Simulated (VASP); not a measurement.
GaP (an interface model): single point with PBEsol

GaP (an interface model):

```
Ga P
1.0
     3.84614    0.00000    0.00000
    -1.92307    3.33086    0.00000
     0.00000    0.00000   25.12290
Ga P
8 8
Direct
  0.00000 0.00000 0.00000
  0.33333 0.66667 0.12500
  0.66667 0.33333 0.25000
  0.00000 0.00000 0.37500
  0.33333 0.66667 0.50000
  0.66667 0.33333 0.62500
  0.00000 0.00000 0.75000
  0.33333 0.66667 0.87500
  0.00000 0.00000 0.09375
  0.33333 0.66667 0.21875
  0.66667 0.33333 0.34375
  0.00000 0.00000 0.46875
  0.33333 0.66667 0.59375
  0.66667 0.33333 0.71875
  0.00000 0.00000 0.84375
  0.33333 0.66667 0.96875
```

The cell was built by a generator and needn't be a form met in nature.

```
Program                : VASP 6.6.1
Task                   : single point
Functional             : PBEsol
Potentials or basis    : VASP PAW PBE potentials, release 64 (Ga_d, P)
Cutoff                 : 520 eV
k mesh                 : 6 × 6 × 2
Occupations            : gaussian, width 0.03 eV
Spin                   : no spin polarisation
Dipole correction      : no
Further INCAR settings : LREAL = Auto; ALGO = Fast; EDIFF = 1e-06; NBANDS = 86
```

- Pressure: -0.1 GPa
- Largest force: 0.069 eV/Å
- Band gap on the k mesh: 1.42 eV, direct

Forces on the atoms (eV/Å):
```
Ga   0.000  0.000 -0.023
Ga   0.000  0.000  0.031
Ga   0.000  0.000 -0.001
Ga   0.000  0.000  0.000
Ga   0.000  0.000  0.000
Ga   0.000  0.000  0.001
Ga   0.000  0.000  0.004
Ga   0.000  0.000 -0.051
P    0.000  0.000  0.069
P    0.000  0.000 -0.008
P    0.000  0.000 -0.001
P    0.000  0.000  0.000
P    0.000  0.000  0.000
P    0.000  0.000  0.001
P    0.000  0.000 -0.051
P    0.000  0.000  0.031
```

Stress tensor (GPa, compression positive):
```
-0.16  0.00  0.00
 0.00 -0.16  0.00
 0.00  0.00  0.06
```

Levels at points of the mesh, in eV from the valence-band top:
```
           k point  band 69  band 70  band 71  band 72  band 73  band 74  band 75  band 76
(0.00, 0.00, 0.00)    -0.23    -0.04     0.00     0.00     1.42     1.65     1.71     1.80
(0.50, 0.00, 0.00)    -1.48    -1.48    -1.44    -1.16     1.44     1.65     1.67     1.80
(0.00, 0.00, 0.50)    -0.09    -0.09    -0.05    -0.05     1.42     1.61     1.83     1.86
(0.50, 0.00, 0.50)    -1.79    -1.32    -1.25    -1.25     1.44     1.52     1.59     1.73
```

Run time: 13 min on 1 thread of Intel(R) Xeon(R) Platinum 8488C (Sapphire Rapids), on a shared host, peak memory 0.53 GiB.

Caveat: the PAW data sets were made with another functional, which shifts forces and pressure a little.
